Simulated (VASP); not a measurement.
# PtSe2 in VASP: further runs, part 2 of 2

VASP 6.6.1. The steps go on from the part before.

### Step 4. Relaxation of cell and atoms, PBE+D3(BJ)

The input, INCAR:

```
PREC = Accurate ; ENCUT = 600
EDIFF = 1E-7 ; ISMEAR = 0
SIGMA = 0.03 ; LREAL = False
LASPH = True ; NELM = 80
ALGO = Normal ; ISIF = 3
LWAVE = False ; LCHARG = False
GGA = PE ; IVDW = 12
IBRION = 2 ; NSW = 90
EDIFFG = -0.005 ; LATTICE_CONSTRAINTS = .TRUE. .TRUE. .FALSE.
KPAR = 4
```

The input, KPOINTS:

```
regular mesh
0
Gamma
  12 12 1
```

The input, POSCAR:

```
PtSe2                                   
1.0
    3.5843558693      0.0000000000      0.0000000000
   -1.7921779347      3.1041432387      0.0000000000
    0.0000000000      0.0000000000     21.1145639800
  Pt              Se            
     1     2
Direct
     0.0000000000000000    0.0000000000000000    0.5000000000000000
     0.3333333300000021    0.6666666699999979    0.5706239196433541
     0.3333333300000021    0.6666666699999979    0.4293760803566458
```

The run is started by

```console
$ cat potpaw_PBE.64/Pt/POTCAR potpaw_PBE.64/Se/POTCAR > POTCAR
$ mpirun -np 4 vasp_std > vasp.out
```

It took 1.9 min on 4 MPI ranks of AMD EPYC 7R43 (Zen 3), shared host; peak memory 0.46 GiB.

It converged, with:

| Property | Result |
| --- | --- |
| Free energy | -13.8518 eV |
| Relaxed volume | 78.36 Å³/atom |
| Relaxed cell | a = 3.586 Å, b = 3.586 Å, c = 21.115 Å, α = 90.00°, β = 90.00°, γ = 120.00° |
| Space group after relaxing (to 0.05 Å) | P-6m2 (No. 187) |
| Energy gained by relaxing | 0.0 meV/atom |
| Ionic steps | 6 |
| Largest force after relaxing | 0.004 eV/Å |
| Band gap on the k mesh | none (metal or under the smearing width) |
| Dispersion energy per atom | -0.309 eV |

Forces on the atoms (eV/Å):
```
Pt   0.000  0.000  0.000
Se   0.000  0.000 -0.004
Se   0.000  0.000  0.004
```

Final structure:
```
CELL_PARAMETERS angstrom
3.58552 0.00000 0.00000
-1.79276 3.10515 0.00000
0.00000 0.00000 21.11456
ATOMIC_POSITIONS crystal
Pt 0.00000 0.00000 0.50000
Se 0.33333 0.66667 0.57060
Se 0.33333 0.66667 0.42940
```

Levels at points of the mesh, in eV from the Fermi level:
```tsv
k point	band 7	band 8	band 9	band 10	band 11	band 12	band 13	band 14	band 15
(0.00, 0.00, 0.00)	-4.28	-2.59	-1.66	0.67	0.67	0.91	0.91	2.80	4.33
(0.50, 0.00, 0.00)	-3.34	-2.90	-2.74	-1.97	-1.48	1.08	1.42	3.06	5.84
```

### Step 5. Relaxation of cell and atoms, PBE+D3(BJ)

This run uses another cell than the first one, of 67.08 Å³/atom, 0.857 times its volume.

The input, INCAR:

```
SYSTEM = PtSe2
  PREC = Accurate
  ENCUT = 600
  EDIFF = 1E-6
  ISMEAR = 0
  SIGMA = 0.03
  LREAL = .False.
  LASPH = .True.
  NELM = 80
  ALGO = Normal
  ISIF = 3
  LWAVE = .False.
  LCHARG = .False.
  GGA = PE
  IVDW = 12
  IBRION = 2
  NSW = 90
  EDIFFG = -0.01
  LATTICE_CONSTRAINTS = .TRUE. .TRUE. .FALSE.
```

The input, KPOINTS:

```
Automatic mesh
0
Gamma
  12 12 1
  0 0 0
```

The input, POSCAR:

```
PtSe2
1.0
    3.3175241600      0.0000000000      0.0000000000
   -1.6587620800      2.8730602000      0.0000000000
    0.0000000000      0.0000000000     21.1145639800
Pt Se
1 2
Direct
    0.0000000000      0.0000000000      0.5000000000
    0.3333333300      0.6666666700      0.5737539300
    0.3333333300      0.6666666700      0.4262460700
```

The run is started by

```console
$ cat potpaw_PBE.64/Pt/POTCAR potpaw_PBE.64/Se/POTCAR > POTCAR
$ mpirun -np 1 vasp_std > vasp.out
```

Run time: 8 min. Hardware: 1 thread of Intel Xeon Platinum 8488C (Sapphire Rapids), shared host; peak memory 0.45 GiB.

The run converged. Its results:

```
Free energy                            : -13.8501 eV
Relaxed volume                         : 78.31 Å³/atom
Relaxed cell                           : a = 3.584 Å, b = 3.584 Å, c = 21.115 Å, α = 90.00°, β = 90.00°, γ = 120.00°
Space group after relaxing (to 0.05 Å) : P-6m2 (No. 187)
Energy gained by relaxing              : 132.1 meV/atom
Ionic steps                            : 10
Band gap on the k mesh                 : none (metal or under the smearing width)
Dispersion energy per atom             : -0.309 eV
```

Step by step:
| step | energy change (eV) | largest force (eV/Å) | pressure (GPa) | volume (Å³) |
| --- | --- | --- | --- | --- |
| 1 | 0.0000 | 1.5280 | 4.57 | 201.25 |
| 2 | -0.0779 | 1.5641 | -2.87 | 243.68 |
| 3 | -0.3406 | 0.4269 | -0.22 | 222.06 |
| 4 | -0.3406 | 0.3967 | -0.15 | 221.63 |
| 5 | -0.3568 | 0.3713 | -0.16 | 224.06 |
| 6 | -0.3891 | 0.2163 | -0.21 | 231.41 |
| 7 | -0.3666 | 0.1849 | -0.20 | 246.48 |
| 8 | -0.3951 | 0.1057 | -0.21 | 235.95 |
| 9 | -0.3908 | 0.2282 | 0.47 | 232.77 |
| 10 | -0.3962 | 0.0018 | 0.00 | 234.93 |

Final structure:
```
CELL_PARAMETERS angstrom
3.58436 0.00000 0.00000
-1.79218 3.10414 0.00000
0.00000 0.00000 21.11456
ATOMIC_POSITIONS crystal
Pt 0.00000 0.00000 0.50000
Se 0.33333 0.66667 0.57062
Se 0.33333 0.66667 0.42938
```

Levels at points of the mesh, in eV from the Fermi level:
```
           k point  band 7  band 8  band 9  band 10  band 11  band 12  band 13  band 14  band 15
(0.00, 0.00, 0.00)   -4.28   -2.60   -1.66     0.68     0.68     0.91     0.91     2.81     4.32
(0.50, 0.00, 0.00)   -3.34   -2.90   -2.74    -1.97    -1.48     1.08     1.43     3.06     5.85
```

Caveat: the volume moved by over 15 % at a fixed basis, so the end points are rough. The run has no spin-orbit coupling, so splittings on Pt are missing.

### Step 6. Relaxation of cell and atoms, PBE+D3(BJ)

Edit INCAR of step 5 so:

```diff
@@ -3,3 +3,3 @@
   ENCUT = 600
-  EDIFF = 1E-6
+  EDIFF = 1E-7
   ISMEAR = 0
@@ -17,3 +17,3 @@
   NSW = 90
-  EDIFFG = -0.01
+  EDIFFG = -0.005
   LATTICE_CONSTRAINTS = .TRUE. .TRUE. .FALSE.
```

KPOINTS is that of step 5.

The input, POSCAR:

```
PtSe2                                   
1.0
    3.5843558709      0.0000000000      0.0000000000
   -1.7921779354      3.1041432401      0.0000000000
    0.0000000000      0.0000000000     21.1145639800
  Pt              Se            
     1     2
Direct
     0.0000000000000000    0.0000000000000000    0.5000000000000000
     0.3333333300000021    0.6666666699999979    0.5706239195899279
     0.3333333300000021    0.6666666699999979    0.4293760804100721
```

Potentials or basis: VASP PAW PBE potentials, release 64 (Pt, Se).

The run is started by

```console
$ cat potpaw_PBE.64/Pt/POTCAR potpaw_PBE.64/Se/POTCAR > POTCAR
$ mpirun -np 1 vasp_std > vasp.out
```

Wall time 4 min (1 thread of Intel Xeon Platinum 8488C (Sapphire Rapids), shared host); peak memory 0.48 GiB.

It converged, with:

- Free energy: -13.8518 eV
- Relaxed volume: 78.36 Å³/atom
- Relaxed cell: a = 3.586 Å, b = 3.586 Å, c = 21.115 Å, α = 90.00°, β = 90.00°, γ = 120.00°
- Space group after relaxing (to 0.05 Å): P-6m2 (No. 187)
- Energy gained by relaxing: 0.0 meV/atom
- Ionic steps: 6
- Largest force after relaxing: 0.004 eV/Å
- Band gap on the k mesh: none (metal or under the smearing width)
- Dispersion energy per atom: -0.309 eV

Forces in eV/Å, atoms in the order of the input:
```
Pt   0.000  0.000  0.000
Se   0.000  0.000 -0.004
Se   0.000  0.000  0.004
```

Final structure:
```
CELL_PARAMETERS angstrom
3.58552 0.00000 0.00000
-1.79276 3.10515 0.00000
0.00000 0.00000 21.11456
ATOMIC_POSITIONS crystal
Pt 0.00000 0.00000 0.50000
Se 0.33333 0.66667 0.57060
Se 0.33333 0.66667 0.42940
```

Levels at points of the mesh, in eV from the Fermi level:
```
           k point  band 8  band 9  band 10  band 11  band 12  band 13  band 14  band 15
(0.00, 0.00, 0.00)   -2.59   -1.66     0.67     0.67     0.91     0.91     2.80     4.33
(0.50, 0.00, 0.00)   -2.90   -2.74    -1.97    -1.48     1.08     1.42     3.06     5.84
```
